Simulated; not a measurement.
Infrared modes and screening in HfO2 (rutile sites, P4_2/mnm)

Perturbation theory with PBEsol on the PBEsol cell, ground state and force constants on a 4×4×6 mesh. Values at 0 K without nuclear motion; spin polarisation is off, and the phase may be a hypothetical one.

It is tetragonal, P4_2/mnm (No. 136); conventional cell a = 4.830 Å, c = 3.210 Å, 12.48 Å³ an atom. Hf has 6 O at 2.08–2.09 Å; O has 3 Hf at 2.08–2.09 Å.

```cif
data_structure
_symmetry_space_group_name_H-M 'P4_2/mnm'
_symmetry_Int_Tables_number 136
_cell_length_a 4.8303
_cell_length_b 4.8303
_cell_length_c 3.2097
_cell_angle_alpha 90.000
_cell_angle_beta 90.000
_cell_angle_gamma 90.000
_cell_volume 74.89
loop_
_atom_site_label
_atom_site_type_symbol
_atom_site_symmetry_multiplicity
_atom_site_Wyckoff_symbol
_atom_site_fract_x
_atom_site_fract_y
_atom_site_fract_z
_atom_site_occupancy
Hf1 Hf 2 a 0.50000 0.50000 0.50000 1
O1 O 4 f 0.19497 0.80503 0.50000 1
```

Optical modes without the longitudinal term:

| ω (cm⁻¹) | degeneracy | IR intensity, summed over the level ((D/Å)²/amu) |
| --- | --- | --- |
| 92 | 1 | 0.00 |
| 120 | 1 | 0.00 |
| 203 | 2 | 44.69 |
| 214 | 2 | 8.95 |
| 270 | 1 | 66.59 |
| 381 | 1 | 0.00 |
| 410 | 1 | 0.00 |
| 454 | 2 | 64.82 |
| 480 | 2 | 0.00 |
| 625 | 1 | 0.00 |
| 787 | 1 | 0.00 |

All optical modes at Γ are real, from 92 to 787 cm⁻¹ without the longitudinal term; this says nothing of other wave vectors. The long-range field leaves the highest mode where it is. The program warns that the force constants, and all that is formed from them, aren't settled on this k mesh. Of the real levels 4 are infrared active, the strongest at 270 cm⁻¹.

The clamped-ion dielectric constant comes out as 4.59 along x and y, 5.19 along z. With the ions relaxed, ε⁰ is 27.4 along x and y, 31.2 along z. Born charges, averaged over directions: Hf +5.65, O -2.82 e. The program notes that the ground state's band table doesn't vouch for all the bands that the response reads.

For comparison, on the r2SCAN cell the mean ε∞ is 4.37 with r2SCAN (ground state on 4×4×6; least gap 4.53 eV).

Spin-orbit coupling is left out, which matters wherever the heavy atoms make up the band edges.

Run times: 7 timed runs behind this took 7.6 to 48 s of wall time each (median 26 s), on 2 threads of AMD EPYC 7R13 (Zen 3), plus one NVIDIA H100 GPU for 2 of the runs. Of these: PBE band structure (6 atoms), 7.6 s on 2 threads; r2SCAN single point (6 atoms), 11 s on 2 threads; PBE relaxation (6 atoms), 22 s on 2 threads; PBEsol phonon run, 26 s on one NVIDIA H100 GPU, with 2 threads; PBEsol relaxation (6 atoms), 35 s on 2 threads; r2SCAN relaxation (6 atoms), 48 s on 2 threads. This isn't a like-for-like benchmark. The hosts were shared, and the program was a development build.
